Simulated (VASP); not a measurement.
Input of a VASP 6.6.1 run:

INCAR

```
SYSTEM = ZnS
PREC = Accurate
ENCUT = 520
EDIFF = 1E-7
ISMEAR = 0
SIGMA = 0.01
LREAL = .FALSE.
LASPH = .TRUE.
NELM = 60
ALGO = Normal
ISIF = 2
LWAVE = .FALSE.
LCHARG = .FALSE.
GGA = PS
IBRION = 2
NSW = 50
EDIFFG = -0.002
```

KPOINTS

```
regular mesh
0
G
  8 8 4
  0 0 0
```

POSCAR

```
ZnS
1.0
    3.8004859934      0.0000000000      0.0000000000
   -1.9002429967      3.2913174170      0.0000000000
    0.0000000000      0.0000000000      6.2400058242
Zn S
2 2
Direct
    0.3333333333      0.6666666667      0.0054423638
    0.6666666667      0.3333333333      0.5054423638
    0.3333333333      0.6666666667      0.3795576362
    0.6666666667      0.3333333333      0.8795576362
```

Potentials or basis: VASP PAW PBE potentials, release 64 (Zn, S).

Launch:

```console
$ cat potpaw_PBE.64/Zn/POTCAR potpaw_PBE.64/S/POTCAR > POTCAR
$ mpirun -np 1 vasp_std > vasp.out
```

(1) Predict the energy gained by relaxing.

(2) What does it give for the band gap on the k mesh?

Results:

(1) 0.0 meV/atom.

(2) 2.09 eV.

**Measured values to compare with.**

A printed reference work, monograph reports, for a bulk crystal of ZnS at 4 K: band gap 3.911 eV (direct).

A measured gap of ZnS is 3.911 eV (direct; 4 K; a printed reference work, monograph); the calculated 2.09 eV misses it by -1.82 eV. The value is that of PBEsol, without temperature or zero-point motion. Semilocal functionals fall short of measured gaps as a rule.

The PBEsol relaxation behind this (4 atoms in its input) took 26 s of wall time on one MPI rank of AMD EPYC 9R45 (Zen 5). The host was shared with other jobs.
